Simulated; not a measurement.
## From formation energies to a reaction energy: Zr2H

The calculation used DFT PBE, scalar-relativistic, plane waves, PAW. All cells share a 420 eV cutoff and Γ-centred k meshes spaced about 0.3 Å⁻¹ or finer (0.25 for metals, 2π included). No spin polarisation.

The zero of energy is the elements' standard structures at the same level (H₂ as a molecule); no fitted shifts are applied.

These are static total energies at zero pressure. With hydrogen, zero-point motion can shift formation energies by some tens of meV/atom.

A trial structure of Zr2H (reached from: random cell; relaxed: space group Pn-3m (No. 224), a = 4.649 Å) has a formation energy of -0.258 eV/atom. At its composition the lowest mixture among the elements and 3 reference phases computed alike (others may be missing) consists of these:

```json
{"phase": "Zr (solid)", "source": "element", "ΔE_f (eV/atom)": "-0.001"}
{"phase": "ZrH (P4_2/mmc)", "source": "COD", "ΔE_f (eV/atom)": "-0.433"}
```

The lowest database cell of Zr (-0.001) lies slightly below the reference, hence the non-zero entry.

**Question.** Write the balanced decomposition and find its energy per atom, per formula unit and per mole of formula units.

**Answer.** Balancing Zr and H gives Zr2H → Zr + ZrH. The left side holds 3 atoms, and the products take 1/3 (Zr) and 2/3 (ZrH) of them. The mixture therefore lies at 1/3 × (-0.001) + 2/3 × (-0.433) = -0.289 eV/atom. The reaction energy is -0.289 − (-0.258) = -0.031 eV/atom. Times 3 atoms that is -0.093 eV per Zr2H, and times 96.485 it is -9 kJ per mole of Zr2H. Decomposition is downhill, so the trial structure is unstable against this mixture.
